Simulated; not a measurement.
## YSi$_{2}$Ni$_{2}$: single point, PBE, starting moments under 0.1 μB (computed with an electronic-structure code, plane waves, PAW)

Run with:

```bash
dft run input.yaml --threads 4 --pin off --max-ram 8192MiB --backend cpu --events-out ev --progress --plain --runs-dir out
```

Input file:

```yaml
crystal:
  lattice:
    - [-1.9791080969, 1.9791080969, 4.7769023348]
    - [1.9791080969, -1.9791080969, 4.7769023348]
    - [1.9791080969, 1.9791080969, -4.7769023348]
  atoms:
    - { symbol: "Y", position: [0.0, 0.0, 0.0] }
    - { symbol: Ni, position: [0.75, 0.25, 0.5], spin: 0.05 }
    - { symbol: Ni, position: [0.25, 0.75, 0.5], spin: 0.05 }
    - { symbol: Si, position: [0.373268078, 0.373268078, 0.0] }
    - { symbol: Si, position: [0.626731922, 0.626731922, 0.0] }
basis:
  ecutwfc: 420
  ecutrho_ratio: 4
kpoints:
  mp_grid: { grid: [6, 6, 6] }
hamiltonian:
  xc: pbe
scf:
  occupations: { method: gaussian, width: 0.05 }
  lower_state_search: "off"
output:
  forces: true
  stress: true
  eigenvalues: true
  populations: true
  write_density: true
  write_potential: true
  elf: true
  volumetric_format: npy
magnetization:
  spin_polarized: true
checkpoint:
  read: start.run
  write: ck
  compress: false
  write_wavefunctions: false
  write_every: 100000
```

start.run holds the converged state of an earlier run of the same cell (PBE, starting moments under 0.1 μB, 8×8×8 mesh).

Task: What does this run give?

Result: gap on the mesh zero (metallic on this mesh); pressure 0.7 GPa.

Output (shortened):

```
Warning: checkpoint.read: basis.fft_grid_basis: the saved state records [[1, 0, 1], [0, 1, 1], [0, 0, 1]]; without it this run's FFT boxes would lie on [[1, 0, 0], [0, 1, 0], [0, 0, 1]]; this run lays them on the saved basis, on which the saved density and orbitals are stored
Engine: dft, aarch64-unknown-linux-gnu
Crystal: 5 atoms, lattice volume = 74.842 Å³
Basis set: ecut = 420 eV, 1491 PW (Γ), FFT grids on a1+a3, a2+a3, a3, exchange–correlation on 54×54×80 points (8 copies of the dense FFT grid, shifted against one another)
Symmetry: 16 space group operations
Space group: I4/mmm (ITA 139), of the structure as read, at distance tolerance 4.2e-5 Å
[…]
Per-site moments (μB) at R_I (Å): [(-3.223045338849243e-9, 1.2579360894001694), (2.0153772990191716e-8, 0.9499864265808271), (2.0153773057507363e-8, 0.9499864265808271), (2.7493140848752614e-9, 0.9499864265808271), (2.7493140050207794e-9, 0.9499864265808271)]
Free energy (F): -16804.051072 eV
Harris-Foulkes:  -16804.051072 eV  (|F-HF|=7.77e-8)
Internal energy: -16804.046942 eV  (E = F + TS)
E sigma→0 (E₀):  -16804.049007 eV
Entropy (-TS):   -0.004131 eV (-0.826 meV/atom)
Fermi energy:    13.313758 eV
--- Forces (eV/Å), atoms counted from 1 ---
  atom   1  Y      0.00000000    -0.00000000     0.00000000
  atom   2  Ni     0.00000000     0.00000000    -0.00000000
  atom   3  Ni    -0.00000000     0.00000000     0.00000000
  atom   4  Si     0.00000000    -0.00000000    -0.04854968
  atom   5  Si    -0.00000000    -0.00000000     0.04854968
--- Stress (GPa, compression-positive) ---
        1.104099      -0.000000       0.000000
       -0.000000       1.104099      -0.000000
        0.000000      -0.000000      -0.024431
  P = ⅓ Tr σ = 0.7279 GPa (7.279 kbar)
--- Löwdin populations: 5 sites ---
  site symbol       q [e]    m [muB]
     0      Y     10.7202    -0.0000
     1     Ni     17.4909     0.0000
     2     Ni     17.4909     0.0000
     3     Si      4.3859     0.0000
     4     Si      4.3859     0.0000
  spilling = 0.009566 (of n_electrons = 55.000000)
```

Time: 5.7 s on 4 threads of Arm Neoverse N1, on a shared host, peak memory 0.47 GiB, from a saved state.

Caveats: starting moments were lost; the cell was built on a prototype listed for this compound, which may not be its ambient form; the run went on from an earlier run's state, and no lower one was sought.
